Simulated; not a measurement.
# GePd (Pm-3m): a series of runs

The runs below take GePd through relaxation of cell and atoms, with r2SCAN, r2SCAN+D3(BJ).

Everything below comes from runs of the program. Logs are shortened: lines on timing, memory, paths and dates and some standing lists are left out, and cuts for length are marked.

### Step 1. Starting point

It takes space group Pm-3m (No. 221, cubic). Conventional cell: a = 3.172 Å, b = 3.172 Å, c = 3.172 Å, α = 90.00°, β = 90.00°, γ = 90.00°. Around Ge (site symmetry m-3m) lie 8 Pd at 2.75 Å. Around Pd (site symmetry m-3m) lie 8 Ge at 2.75 Å.

The cell was built by a generator and needn't be a form met in nature.

### Step 2. Relaxation of cell and atoms, r2SCAN

input.yaml

```yaml
crystal:
  lattice:
    - [3.17167, 0.0, 0.0]
    - [0.0, 3.17167, 0.0]
    - [0.0, 0.0, 3.17167]
  atoms:
    - { symbol: Ge, position: [0.0, 0.0, 0.0] }
    - { symbol: Pd, position: [0.5, 0.5, 0.5] }
hamiltonian:
  xc: r2scan
  pseudopotentials: { kind: paw }
kpoints:
  mp_grid: { grid: [8, 8, 8] }
scf:
  occupations: { method: fermi_dirac, width: 0.05 }
output:
  forces: true
  stress: true
  eigenvalues: true
relax:
  f_tol: 0.01
  max_steps: 40
  cell: { stress_tol: 0.05 }
```

Potentials or basis: built-in PAW.

Command:

```bash
> dft run input.yaml --threads 2 --pin off --max-ram 5632MiB --backend cpu --events-out ev --progress --plain --runs-dir out
```

The log of the run:

```text
Warning: RAYON_NUM_THREADS=2 ignored (pool sized by the plan → 2); use --threads N
Engine: dft, aarch64-unknown-linux-gnu
Pseudopotentials: kind: paw
Pseudopotential: Ge, paw, valence charge 14, recommended cutoff 500 eV (meta_gga), Ge.paw
Pseudopotential: Pd, paw, valence charge 18, recommended cutoff 500 eV (meta_gga), Pd.paw
Functional definition: r2SCAN
  parameter k0 = 0.174
  parameter k1 = 0.065
  parameter a1 = 4.9479
  exchange = r2scan_x(k0 = k0, k1 = k1, a1 = a1)
  correlation = r2scan_c
Crystal: 2 atoms, lattice volume = 31.905 Å³
Basis set: ecut = 500 eV, 799 PW (Γ), exchange–correlation on 96×96×96 points (64 copies of the dense FFT grid, shifted against one another)
Bands: 20, of which v1, the nominal top of the filled ones, is band 16 counted from 1 (15 counted from 0)
Symmetry: 48 space group operations
Space group: Pm-3m (ITA 221), of the structure as read, at distance tolerance 3.2e-5 Å
k-points: 35 of 512
Non-local potential: Ge, projectors of the file, l = 0: 2, l = 1: 2, l = 2: 3, l = 3: 1
Non-local potential: Pd, projectors of the file, l = 0: 2, l = 1: 2, l = 2: 2, l = 3: 1
PAW form: soft (Blöchl's): semilocal exchange-correlation on the pseudo side does not see the compensation charge
PAW frozen core: Ge, regenerated for the run's functional (the file was generated under x = pbe(κ = 0.804, μ = 0.2195149727645171), c = pbe(β = 0.06672455060314922))
PAW frozen core: Pd, regenerated for the run's functional (the file was generated under x = pbe(κ = 0.804, μ = 0.2195149727645171), c = pbe(β = 0.06672455060314922))
PAW one-centre angular grid: Ge, 590 points (default); XC on 160 Gauss nodes
PAW one-centre angular grid: Pd, 590 points (default); XC on 160 Gauss nodes
Initial density: superposition of atomic densities (neutral atoms: chi_scale 0, normalization atom), corrected by the library's trained network
Initial wavefunctions: pseudopotential atomic-orbital guess
Functional: x = r2scan, c = r2scan; τ floored in thin density (d = 2e-4 eV/Å³)
SCF iter   1: F=—  HF=-11288.946579 eV  |F-HF|=—  |Δ(HF+E_count)|=         —  Δρ=1.17e-2  dr2=2.30e-2  dr2_τ=6.84e-3  ethr=1.77e-3  ⟨swp⟩=5.4  Hψ=3015  notcnv=0
preconditioner: auto → none  [insulator: Δε(μ)=0.220 eV  Ē_g=18.681 eV  σ=0.050 eV  W_gap=0.67  n_scr=6 (ndim 8)  ℏωp=32.2 eV  f_vac=0.000  D(μ)=0.69/eV (n_scr^D=6)  ε∞_Penn≈4.0]
SCF iter   2: F=—  HF=-11288.960284 eV  |F-HF|=—  |Δ(HF+E_count)|=   1.37e-2  Δρ=8.01e-3  dr2=1.53e-2  dr2_τ=1.25e-3  ethr=7.19e-5  ⟨swp⟩=2.0  Hψ=1538  notcnv=0  defer=2
SCF iter   3: F=—  HF=-11288.957788 eV  |F-HF|=—  |Δ(HF+E_count)|=   2.50e-3  Δρ=3.70e-3  dr2=2.81e-3  dr2_τ=3.06e-4  ethr=4.79e-5  ⟨swp⟩=2.0  Hψ=1025  notcnv=0  defer=2
SCF iter   4: F=—  HF=-11288.957505 eV  |F-HF|=—  |Δ(HF+E_count)|=   2.84e-4  Δρ=1.60e-3  dr2=2.65e-4  dr2_τ=2.28e-5  ethr=8.78e-6  ⟨swp⟩=1.5  Hψ=735  notcnv=0  defer=2
SCF iter   5: F=—  HF=-11288.957550 eV  |F-HF|=—  |Δ(HF+E_count)|=   4.50e-5  Δρ=3.58e-4  dr2=1.61e-5  dr2_τ=1.94e-6  ethr=8.28e-7  ⟨swp⟩=2.7  Hψ=1217  notcnv=0  defer=2
SCF iter   6: F=—  HF=-11288.957559 eV  |F-HF|=—  |Δ(HF+E_count)|=   9.50e-6  Δρ=5.46e-5  dr2=4.58e-7  dr2_τ=6.94e-8  ethr=5.04e-8  ⟨swp⟩=2.0  Hψ=940  notcnv=0  defer=2
SCF iter   7: F=-11288.957559 eV  HF=-11288.957559 eV  |F-HF|=2.83e-8  |Δ(HF+E_count)|=   1.17e-7  Δρ=1.67e-5  dr2=3.25e-8  dr2_τ=1.35e-9  ethr=3.13e-10  ⟨swp⟩=5.1  Hψ=2990  notcnv=0
SCF 1 converged in 7 iterations: F = -11288.957559 eV  dr2 = 3.25e-8
relax step   1: F+E_penalty+E_count = -11288.95755936 eV  Δ(F+E_penalty+E_count) = +0.000e0 eV  max|allowed force component| = 2.818e-28 eV/Å  Δτ_max = 0.0000 Å  P = -3.453 GPa  Ω = 31.905 Å³  (7 SCF iters, dr2 threshold 1.00e-7 eV, accepted)
Crystal: 2 atoms, lattice volume = 30.516 Å³
Basis set: ecut = 500 eV, 751 PW (Γ), exchange–correlation on 96×96×96 points (64 copies of the dense FFT grid, shifted against one another)
Initial density: handed on by an earlier stage of this run
Initial wavefunctions: those handed on with the density
iter 1 solved again at ethr=1.09e-4 eV; its pass at ethr=3.10e-3 eV (dr2=3.48e-2 eV) is discarded
SCF iter   1: F=—  HF=-11288.897108 eV  |F-HF|=—  |Δ(HF+E_count)|=         —  Δρ=8.89e-3  dr2=3.49e-2  dr2_τ=3.98e-2  ethr=1.09e-4  ⟨swp⟩=1.0  Hψ=3704  notcnv=0
preconditioner: auto → none  [insulator: Δε(μ)=0.171 eV  Ē_g=18.918 eV  σ=0.050 eV  W_gap=0.67  n_scr=6 (ndim 8)  ℏωp=32.9 eV  f_vac=0.000  D(μ)=0.79/eV (n_scr^D=6)  ε∞_Penn≈4.0]
SCF iter   2: F=—  HF=-11288.975417 eV  |F-HF|=—  |Δ(HF+E_count)|=   7.83e-2  Δρ=1.23e-2  dr2=5.24e-2  dr2_τ=4.40e-3  ethr=1.09e-4  ⟨swp⟩=2.0  Hψ=1368  notcnv=0
SCF iter   3: F=—  HF=-11288.964491 eV  |F-HF|=—  |Δ(HF+E_count)|=   1.09e-2  Δρ=3.57e-3  dr2=3.11e-3  dr2_τ=1.17e-4  ethr=1.09e-4  ⟨swp⟩=2.0  Hψ=1098  notcnv=0
SCF iter   4: F=—  HF=-11288.964123 eV  |F-HF|=—  |Δ(HF+E_count)|=   3.68e-4  Δρ=1.63e-3  dr2=7.24e-4  dr2_τ=2.50e-5  ethr=9.71e-6  ⟨swp⟩=2.0  Hψ=1352  notcnv=0
SCF iter   5: F=—  HF=-11288.963994 eV  |F-HF|=—  |Δ(HF+E_count)|=   1.29e-4  Δρ=6.74e-4  dr2=1.26e-4  dr2_τ=4.05e-6  ethr=2.26e-6  ⟨swp⟩=2.1  Hψ=1105  notcnv=0
SCF iter   6: F=—  HF=-11288.963984 eV  |F-HF|=—  |Δ(HF+E_count)|=   9.94e-6  Δρ=2.41e-4  dr2=1.63e-5  dr2_τ=5.05e-7  ethr=3.94e-7  ⟨swp⟩=2.4  Hψ=1089  notcnv=0
SCF iter   7: F=—  HF=-11288.963982 eV  |F-HF|=—  |Δ(HF+E_count)|=   1.97e-6  Δρ=6.15e-5  dr2=1.00e-6  dr2_τ=3.21e-8  ethr=5.10e-8  ⟨swp⟩=2.1  Hψ=891  notcnv=0
SCF iter   8: F=-11288.963982 eV  HF=-11288.963982 eV  |F-HF|=1.17e-8  |Δ(HF+E_count)|=   3.45e-8  Δρ=8.28e-6  dr2=1.92e-8  dr2_τ=8.51e-10  ethr=6.25e-10  ⟨swp⟩=5.0  Hψ=2827  notcnv=0
SCF 2 converged in 8 iterations: F = -11288.963982 eV  dr2 = 1.92e-8
relax step   2: F+E_penalty+E_count = -11288.96398227 eV  Δ(F+E_penalty+E_count) = -6.423e-3 eV  max|allowed force component| = 2.393e-29 eV/Å  Δτ_max = 0.0000 Å  P = +2.626 GPa  Ω = 30.516 Å³  energy of the carried Pulay correction = +1.583e-3 eV  (8 SCF iters, dr2 threshold 2.00e-7 eV, accepted)
Crystal: 2 atoms, lattice volume = 31.101 Å³
iter 1 solved again at ethr=2.09e-5 eV; its pass at ethr=3.10e-3 eV (dr2=6.69e-3 eV) is discarded
SCF iter   1: F=—  HF=-11288.954932 eV  |F-HF|=—  |Δ(HF+E_count)|=         —  Δρ=4.01e-3  dr2=7.16e-3  dr2_τ=7.44e-3  ethr=2.09e-5  ⟨swp⟩=1.0  Hψ=3627  notcnv=0
preconditioner: auto → none  [insulator: Δε(μ)=0.273 eV  Ē_g=18.743 eV  σ=0.050 eV  W_gap=0.80  n_scr=6 (ndim 8)  ℏωp=32.6 eV  f_vac=0.000  D(μ)=0.70/eV (n_scr^D=6)  ε∞_Penn≈4.0]
SCF iter   2: F=—  HF=-11288.970324 eV  |F-HF|=—  |Δ(HF+E_count)|=   1.54e-2  Δρ=5.84e-3  dr2=1.21e-2  dr2_τ=9.94e-4  ethr=2.09e-5  ⟨swp⟩=2.0  Hψ=1369  notcnv=0
SCF iter   3: F=—  HF=-11288.967935 eV  |F-HF|=—  |Δ(HF+E_count)|=   2.39e-3  Δρ=1.95e-3  dr2=1.03e-3  dr2_τ=3.30e-5  ethr=2.09e-5  ⟨swp⟩=2.0  Hψ=894  notcnv=0
SCF iter   4: F=—  HF=-11288.967803 eV  |F-HF|=—  |Δ(HF+E_count)|=   1.32e-4  Δρ=9.29e-4  dr2=2.25e-4  dr2_τ=9.08e-6  ethr=3.21e-6  ⟨swp⟩=2.0  Hψ=1285  notcnv=0
SCF iter   5: F=—  HF=-11288.967752 eV  |F-HF|=—  |Δ(HF+E_count)|=   5.05e-5  Δρ=3.74e-4  dr2=3.72e-5  dr2_τ=1.31e-6  ethr=7.03e-7  ⟨swp⟩=2.3  Hψ=1202  notcnv=0
SCF iter   6: F=—  HF=-11288.967745 eV  |F-HF|=—  |Δ(HF+E_count)|=   7.20e-6  Δρ=1.27e-4  dr2=4.40e-6  dr2_τ=1.46e-7  ethr=1.16e-7  ⟨swp⟩=2.3  Hψ=1009  notcnv=0
SCF iter   7: F=-11288.967744 eV  HF=-11288.967744 eV  |F-HF|=6.82e-8  |Δ(HF+E_count)|=   7.23e-7  Δρ=2.21e-5  dr2=1.28e-7  dr2_τ=3.56e-9  ethr=6.25e-10  ⟨swp⟩=2.9  Hψ=2756  notcnv=0
SCF 3 converged in 7 iterations: F = -11288.967744 eV  dr2 = 1.28e-7
relax step   3: F+E_penalty+E_count = -11288.96774409 eV  Δ(F+E_penalty+E_count) = -3.762e-3 eV  max|allowed force component| = 4.207e-30 eV/Å  Δτ_max = 0.0000 Å  P = -0.146 GPa  Ω = 31.101 Å³  energy of the carried Pulay correction = +9.078e-4 eV  (7 SCF iters, dr2 threshold 2.00e-7 eV, accepted)
Crystal: 2 atoms, lattice volume = 31.070 Å³
iter 1 solved again at ethr=4.74e-8 eV; its pass at ethr=3.10e-3 eV (dr2=1.52e-5 eV) is discarded
SCF iter   1: F=—  HF=-11288.967757 eV  |F-HF|=—  |Δ(HF+E_count)|=         —  Δρ=1.93e-4  dr2=1.75e-5  dr2_τ=2.12e-5  ethr=4.74e-8  ⟨swp⟩=2.2  Hψ=3563  notcnv=0
preconditioner: auto → none  [insulator: Δε(μ)=0.255 eV  Ē_g=18.762 eV  σ=0.050 eV  W_gap=0.79  n_scr=6 (ndim 8)  ℏωp=32.6 eV  f_vac=0.000  D(μ)=0.70/eV (n_scr^D=6)  ε∞_Penn≈4.0]
SCF iter   2: F=—  HF=-11288.967801 eV  |F-HF|=—  |Δ(HF+E_count)|=   4.39e-5  Δρ=2.91e-4  dr2=2.96e-5  dr2_τ=2.43e-6  ethr=4.74e-8  ⟨swp⟩=2.0  Hψ=1228  notcnv=0
SCF iter   3: F=—  HF=-11288.967795 eV  |F-HF|=—  |Δ(HF+E_count)|=   6.29e-6  Δρ=5.16e-5  dr2=4.68e-7  dr2_τ=3.78e-8  ethr=4.74e-8  ⟨swp⟩=2.0  Hψ=894  notcnv=0
SCF iter   4: F=—  HF=-11288.967795 eV  |F-HF|=—  |Δ(HF+E_count)|=   2.09e-7  Δρ=6.00e-5  dr2=9.65e-7  dr2_τ=3.81e-8  ethr=1.46e-9  ⟨swp⟩=2.0  Hψ=1260  notcnv=0
SCF iter   5: F=—  HF=-11288.967795 eV  |F-HF|=—  |Δ(HF+E_count)|=   2.08e-7  Δρ=1.41e-5  dr2=5.56e-8  dr2_τ=2.28e-9  ethr=1.46e-9  ⟨swp⟩=2.0  Hψ=1214  notcnv=0
SCF iter   6: F=-11288.967795 eV  HF=-11288.967795 eV  |F-HF|=7.83e-9  |Δ(HF+E_count)|=   7.59e-9  Δρ=6.42e-6  dr2=1.17e-8  dr2_τ=4.10e-10  ethr=1.67e-10  ⟨swp⟩=3.6  Hψ=1992  notcnv=0
SCF 4 converged in 6 iterations: F = -11288.967795 eV  dr2 = 1.17e-8
relax step   4: F+E_penalty+E_count = -11288.96779501 eV  Δ(F+E_penalty+E_count) = -5.092e-5 eV  max|allowed force component| = 2.712e-30 eV/Å  Δτ_max = 0.0000 Å  P = -0.006 GPa  Ω = 31.070 Å³  energy of the carried Pulay correction = +9.438e-4 eV  (6 SCF iters, dr2 threshold 5.34e-8 eV, accepted)
Initial wavefunctions: pseudopotential atomic-orbital guess (no wavefunctions were taken with the density)
iter 1 solved again at ethr=8.47e-9 eV; its pass at ethr=3.10e-3 eV (dr2=2.71e-6 eV) is discarded
SCF iter   1: F=—  HF=-11288.966911 eV  |F-HF|=—  |Δ(HF+E_count)|=         —  Δρ=1.02e-4  dr2=4.30e-7  dr2_τ=2.99e-6  ethr=8.47e-9  ⟨swp⟩=4.0  Hψ=5062  notcnv=0
preconditioner: auto → none  [insulator: Δε(μ)=0.256 eV  Ē_g=18.761 eV  σ=0.050 eV  W_gap=0.79  n_scr=6 (ndim 8)  ℏωp=32.6 eV  f_vac=0.000  D(μ)=0.70/eV (n_scr^D=6)  ε∞_Penn≈4.0]
SCF iter   2: F=—  HF=-11288.966911 eV  |F-HF|=—  |Δ(HF+E_count)|=   2.40e-7  Δρ=5.07e-5  dr2=1.31e-7  dr2_τ=1.18e-7  ethr=1.34e-9  ⟨swp⟩=2.0  Hψ=1215  notcnv=0
SCF iter   3: F=—  HF=-11288.966912 eV  |F-HF|=—  |Δ(HF+E_count)|=   2.10e-7  Δρ=2.16e-5  dr2=1.72e-7  dr2_τ=1.23e-8  ethr=4.10e-10  ⟨swp⟩=2.0  Hψ=942  notcnv=0
SCF iter   4: F=—  HF=-11288.966912 eV  |F-HF|=—  |Δ(HF+E_count)|=   3.56e-8  Δρ=6.13e-6  dr2=6.85e-9  dr2_τ=2.06e-9  ethr=4.10e-10  ⟨swp⟩=2.1  Hψ=932  notcnv=0
SCF iter   5: F=—  HF=-11288.966912 eV  |F-HF|=—  |Δ(HF+E_count)|=  9.93e-10  Δρ=1.90e-6  dr2=2.43e-10  dr2_τ=2.46e-10  ethr=2.14e-11  ⟨swp⟩=2.0  Hψ=880  notcnv=0
SCF iter   6: F=-11288.966912 eV  HF=-11288.966912 eV  |F-HF|=1.82e-11  |Δ(HF+E_count)|=  5.06e-10  Δρ=2.28e-7  dr2=3.89e-12  dr2_τ=3.74e-12  ethr=1.00e-12  ⟨swp⟩=3.9  Hψ=3342  notcnv=0
SCF 5 converged in 6 iterations: F = -11288.966912 eV  dr2 = 3.89e-12
relax step   5: F+E_penalty+E_count = -11288.96691167 eV  Δ(F+E_penalty+E_count) = +8.833e-4 eV  max|allowed force component| = 2.169e-30 eV/Å  Δτ_max = 0.0000 Å  P = -0.023 GPa  Ω = 31.070 Å³  stress off target by 2.29e-2 GPa  SCF on the basis re-selected at this cell (its energy is not comparable with the rows above)  (6 SCF iters)
basis re-selected at this cell: Δ(F+E_penalty+E_count) = +8.833e-4 eV, ΔP = -0.017 GPa vs the last step (what re-selecting the basis moved, of the pressure what is left beyond the Pulay correction that the steps carried, after the strain that the cell walked since its last selection, with what the two solves' SCF thresholds leave and, on support functions, any second-order correction that the steps lacked; it is no measure of the basis error at this ecutwfc). This SCF's stress stands 2.29e-2 GPa from its target on what of the cell is left free (relax.cell.stress_tol is 5.00e-2 GPa) and its largest allowed force component is 2.17e-30 eV/Å (relax.f_tol is 1.00e-2 eV/Å): within both
SCF converged after 6 iterations
Free energy (F): -11288.966912 eV
Harris-Foulkes:  -11288.966912 eV  (|F-HF|=1.82e-11)
Internal energy: -11288.960764 eV  (E = F + TS)
E sigma→0 (E₀):  -11288.963838 eV
Entropy (-TS):   -0.006147 eV (-3.074 meV/atom)
Fermi energy:    16.741293 eV
--- Per-component energies (eV) ---
  E_band       = -268.053409
  E_kinetic    = 627.281458
  E_local      = -3842.646557  (includes V_loc(G=0)·N_el)
  E_nonlocal   = 636.438181
  E_hartree    = 1631.028755
  E_xc         = -229.869879
  E_vxc        = -301.768151  (∫ρ·V_xc dr)
  E_paw        = -5805.028898  (= ΣΔE_a)
  E_vpaw       = -670.763822  (= ΣTr[D̂ρ^β])
  E_aug_tail   = 0.000119  (compensation charges beyond the density's cutoff)
  E_vtau       = 21.347879  (kinetic-family band-sum trace: ∫τ·v_τ [+ j·A + Jᵃ·Aᵃ] dr)
  E_ewald      = -4304.626090
  E_core_change = -1.537852  (= ΣΔE_core)
  E_smearing   = -0.006147  (= −TS)
  E_closure    = -0.000000  (closes the sum)
  Σ components = -11288.966912   (vs F -11288.966912, Δ=0.00e0)
--- Forces (eV/Å), atoms counted from 1 ---
  atom   1  Ge     0.00000000    -0.00000000     0.00000000
  atom   2  Pd    -0.00000000    -0.00000000    -0.00000000
  max |Σ_I F_I| component: 4.08e-30 eV/Å
--- Stress (GPa, compression-positive) ---
       -0.022852       0.000000       0.000000
        0.000000      -0.022852      -0.000000
        0.000000      -0.000000      -0.022852
  P = ⅓ Tr σ = -0.0229 GPa (-0.229 kbar)
--- Band table (eV; the first three rows and the last of 35) ---
  k-point 0: bands = ["-70.4952", "-35.3941", "-35.3941", "-35.3941", "-8.8250", "-8.8250", "-8.7659", "-8.7659", "-8.7659", "3.8835", "12.0828", "12.0828", "14.1315", "14.1315", "14.1315", "19.0811", "19.0811", "19.0811", "24.0188", "26.5476"]
  k-point 1: bands = ["-70.4948", "-35.4022", "-35.3935", "-35.3935", "-8.8242", "-8.8156", "-8.7683", "-8.7683", "-8.7654", "4.1332", "12.0747", "12.1318", "13.8813", "13.8813", "14.1426", "17.6561", "19.5915", "19.5915", "24.7644", "26.3376"]
  k-point 2: bands = ["-70.4937", "-35.4217", "-35.3919", "-35.3919", "-8.8224", "-8.7929", "-8.7742", "-8.7742", "-8.7642", "4.8582", "11.6692", "12.2540", "13.3878", "13.3878", "14.1696", "15.8871", "20.8578", "20.8578", "25.3084", "25.8263"]
  k-point 34: bands = ["-70.4863", "-35.4377", "-35.4377", "-35.4377", "-8.8039", "-8.8039", "-8.8039", "-8.7230", "-8.7230", "10.5182", "10.5182", "10.5182", "11.5471", "14.9274", "14.9274", "20.0312", "20.0312", "20.0312", "20.0808", "20.0808"]
--- Relaxed structure (4 steps of the walk, 4 accepted, 1 SCFs on fresh bases) ---
  F+E_penalty+E_count = -11288.96691167 eV   max|allowed force component| = 2.169e-30 eV/Å   (the final SCF, on the basis selected at the relaxed cell)
  cell:  # Å, volume = 31.0695 Å³
    - [3.143728062274073, -7.222237291452135e-34, 2.5679065925163143e-34]
    - [4.814824860968089e-35, 3.143728062274073, 0.0]
    - [7.7037197775489426e-34, 0.0, 3.143728062274073]
  atoms:
    - { symbol: Ge, position: [-1.6192772845357303e-34, -4.048193211328511e-35, 4.048193211333566e-35] }
    - { symbol: Pd, position: [0.5, 0.5, 0.5] }
```

Run time: 8.5 s. Hardware: 2 threads of Arm Neoverse V1, shared host; peak memory 0.33 GiB.

Results:

* Free energy: -11288.9669 eV
* Relaxed volume: 15.53 Å³/atom
* Relaxed cell: a = 3.144 Å, b = 3.144 Å, c = 3.144 Å, α = 90.00°, β = 90.00°, γ = 90.00°
* Space group after relaxing (to 0.05 Å): Pm-3m (No. 221)
* Energy gained by relaxing: 4.7 meV/atom
* Ionic steps: 5
* Pressure after relaxing: 0.0 GPa
* Band gap on the k mesh: none (metal or under the smearing width)

The path:
```
step  energy change (eV)  largest force (eV/Å)  volume (Å³)
   1              0.0000                0.0000        31.91
   2             -0.0064                0.0000        30.52
   3             -0.0102                0.0000        31.10
   4             -0.0102                0.0000        31.07
   5             -0.0094                0.0000        31.07
```

Final structure:
```cif
data_structure
_symmetry_space_group_name_H-M 'P 1'
_symmetry_Int_Tables_number 1
_cell_length_a 3.1437
_cell_length_b 3.1437
_cell_length_c 3.1437
_cell_angle_alpha 90.000
_cell_angle_beta 90.000
_cell_angle_gamma 90.000
_cell_volume 31.07
loop_
_atom_site_label
_atom_site_type_symbol
_atom_site_fract_x
_atom_site_fract_y
_atom_site_fract_z
_atom_site_occupancy
Ge1 Ge 0.00000 0.00000 0.00000 1
Pd1 Pd 0.50000 0.50000 0.50000 1
```

Levels at points of the mesh, in eV from the Fermi level:
| k point | band 12 | band 13 | band 14 | band 15 | band 16 | band 17 | band 18 | band 19 | band 20 |
| --- | --- | --- | --- | --- | --- | --- | --- | --- | --- |
| (0.00, 0.00, 0.00) | -4.66 | -2.61 | -2.61 | -2.61 | 2.34 | 2.34 | 2.34 | 7.28 | 9.81 |
| (0.00, 0.00, -0.50) | -4.30 | -3.90 | -3.90 | -2.53 | -1.34 | 6.74 | 6.74 | 8.36 | 9.40 |
| (0.00, -0.50, -0.50) | -3.94 | -3.94 | -3.29 | -3.29 | -1.86 | -0.44 | 2.49 | 5.75 | 12.65 |
| (-0.50, -0.50, -0.50) | -6.22 | -5.19 | -1.81 | -1.81 | 3.29 | 3.29 | 3.29 | 3.34 | 3.34 |

Caveat: the plane-wave basis is chosen anew once the cell has moved, so the energies of steps on either side of that aren't comparable; the PAW data sets come from PBE, with cores solved anew for the run's functional, which leaves a small shift of forces and pressure.

(Part 1 of 2 ends here.)
